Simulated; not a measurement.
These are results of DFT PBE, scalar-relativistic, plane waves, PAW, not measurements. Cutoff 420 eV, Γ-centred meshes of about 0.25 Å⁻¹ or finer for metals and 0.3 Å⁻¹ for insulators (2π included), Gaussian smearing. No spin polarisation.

These are static total energies at zero pressure.

Two forms of Si4C were relaxed alike.

1.

```xyz
10
Lattice="-3.9710 3.9710 2.5253 3.9710 -3.9710 2.5253 3.9710 3.9710 -2.5253" Properties=species:S:1:pos:R:3 pbc="T T T"
Si    2.5151   -0.7015    2.7273
Si    3.2695    1.4559   -0.2021
Si    2.5151    3.2695   -1.4647
Si    1.4559    4.6724    0.2021
Si    4.6724    2.5151    1.4647
Si    0.7015    2.5151    2.3232
Si    1.4559    0.7015    1.0606
Si   -0.7015    1.4559    3.9900
C     0.0000    3.9710    1.2626
C     0.0000    0.0000    0.0000
```

2.

```xyz
10
Lattice="-1.7674 1.7674 12.7691 1.7674 -1.7674 12.7691 1.7674 1.7674 -12.7691" Properties=species:S:1:pos:R:3 pbc="T T T"
Si    0.0000    1.7674    1.0003
Si    0.0000    0.0000   15.2421
Si    1.7674    0.0000    3.9116
Si    0.0000    0.0000    5.3842
Si    0.0000    0.0000   20.1541
Si    1.7674    0.0000    8.8575
Si    0.0000    0.0000   10.2962
Si    0.0000    1.7674   11.7688
C     0.0000    1.7674    6.3846
C     0.0000    0.0000    0.0000
```

Question: Which is lower in energy, and by how much?

Answer: Cell 1 is lower, by 172 meV/atom. Cell 1 has Si and C ordered on diamond sites, space group I4_1/a (No. 88), 15.9 Å³/atom and a gap of 0.83 eV on its mesh; cell 2 has Si and C ordered on diamond sites, space group I4_1/amd (No. 141), 16.0 Å³/atom and no gap. Counting Si atoms around C (those within 1.25 times the shortest such distance or 1.15 times the sum of covalent radii), cell 1 and cell 2 both have C 4. Cell 1 holds Si–Si bonds in all directions (shortest 2.34 Å); cell 2 holds Si–Si nets (shortest 2.28 Å). Even the lower one lies +0.10 eV/atom against the reference forms of the elements (uncorrected), so neither is stable at this level. Both come from trial cells of a structure search.

Kohn–Sham gaps at this level usually fall short of measured ones. The zero gap of I4_1/amd may come from the functional, which often closes small gaps, or the cell may be a true semimetal. Trial moments fell under 0.15 μB along the way in I4_1/amd; another start might hold them. With atoms moved at random, cell 1 came back. Cell 2 had no clear such test and can be a saddle point.

The preference for cell 1 is not a matter of bond count: both cells are fully fourfold networks with the same numbers of Si–C and Si–Si bonds. What differs is how the size mismatch between C and Si is accommodated. In cell 1 the carbon is dispersed so that every Si has a single C neighbour, and the surrounding network can relax around each small atom in all directions. In cell 2 carbon fills whole layers between Si slabs, and both must share one in-plane spacing. This stretches the Si–C bonds beyond those in cell 1, squeezes the slabs laterally and bends the bond angles well away from tetrahedral. That strain is probably the main part of the 172 meV/atom, though the different arrangement of the polar Si–C bonds may also contribute.

The positive energy of cell 1 against the elements understates its drive to decompose, since silicon carbide is a strongly bound compound and separation into it and silicon would release more energy still.

Wall-clock times, where recorded: PBE single point (2 runs, 10 atoms), 34 to 35 s each on one thread; PBE cell relaxation (2 runs, 10 atoms), 42 s to 4.4 min each on one thread; PBE phonon run, 15 min on 3 threads. They ran on Intel Xeon at 2.7 GHz. Launch command of the longest: `dft run input.yaml --threads 3 --pin off --max-ram 7680MiB --backend cpu --events-out ev --progress --plain --runs-dir out`. The times give a sense of scale, and aren't a controlled comparison. The hosts were shared, and the program was a development build.
